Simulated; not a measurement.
Theory: DFT PBE, scalar-relativistic, plane waves, PAW. All cells share a 420 eV cutoff and Γ-centred k meshes spaced about 0.3 Å⁻¹ or finer (0.25 for metals, 2π included). No spin polarisation.

These are static total energies at zero pressure.

Two relaxed structures of InGaSe:

A.

Space group P6_3mc (No. 186). a = 3.969 Å, b = 3.969 Å, c = 11.172 Å, α = 90.00°, β = 90.00°, γ = 120.00°
| atom | site | symmetry | x | y | z |
| --- | --- | --- | --- | --- | --- |
| In | 2a | 3m. | 0.0000 | 0.0000 | 0.7612 |
| Ga | 2b | 3m. | 0.6667 | 0.3333 | 0.5730 |
| Se | 2b | 3m. | 0.6667 | 0.3333 | 0.9408 |

B.

Space group P4/nmm:1 (No. 129). a = 4.428 Å, b = 4.428 Å, c = 7.497 Å, α = 90.00°, β = 90.00°, γ = 90.00°
```csv
atom,site,symmetry,x,y,z
In,2c,4mm,0.0000,0.5000,0.3137
Ga,2a,-4m2,0.0000,0.0000,0.0000
Se,2c,4mm,0.0000,0.5000,0.6844
```

Question: Which is lower in energy, and by how much?

Answer: A is lower, by 63 meV/atom. A has space group P6_3mc (No. 186), 25.4 Å³/atom and no gap on its mesh; B has space group P4/nmm (No. 129), 24.5 Å³/atom and no gap. Counting Se atoms around Ga and In (those within 1.25 times the shortest such distance or 1.15 times the sum of covalent radii, 1.27 where that leaves under three; a plus sign parts nearer from farther groups; the shortest distance is added where it exceeds 1.18 times the sum of covalent radii), A has In 3, Ga 3 and B has In 1+4, Ga 4 from 3.2 Å. The lower one is the more open, so pressure narrows the difference. In A, In is surrounded by 3 Se at 3.05 Å and 3 Ga at 3.11 Å; around Ga lie 3 Se at 2.73 Å and 3 In at 3.11 Å; Se is surrounded by 3 Ga at 2.73 Å and 3 In at 3.05 Å. In B, In has 1 Se at 2.78 Å, 4 Se at 3.13 Å and 4 Ga at 3.23 Å; Ga is surrounded by 4 Ga at 3.13 Å, 4 In at 3.23 Å and 4 Se at 3.24 Å; Se has 1 In at 2.78 Å, 4 In at 3.13 Å and 4 Ga at 3.24 Å. Both come from trial cells of a structure search, whose lowest cell (P3m1, 25.4 Å³/atom) lies 11 meV/atom below the lower of the two.

With atoms moved at random, A came back. B had no clear such test and can be a saddle point. Some candidate types were left out of the draw beforehand, so a known form may be missing.

Cost: 3 of the runs behind this (PBE cell relaxation; inputs of 3 to 6 atoms) took 97 s to 3.3 min of wall time each, on one thread of Intel Xeon 6975P-C (Granite Rapids). Launch command: `dft run input.yaml --threads 1 --pin off --max-ram 2560MiB --backend cpu --events-out ev --progress --plain --runs-dir out`. The hosts were shared, and the program was a development build.
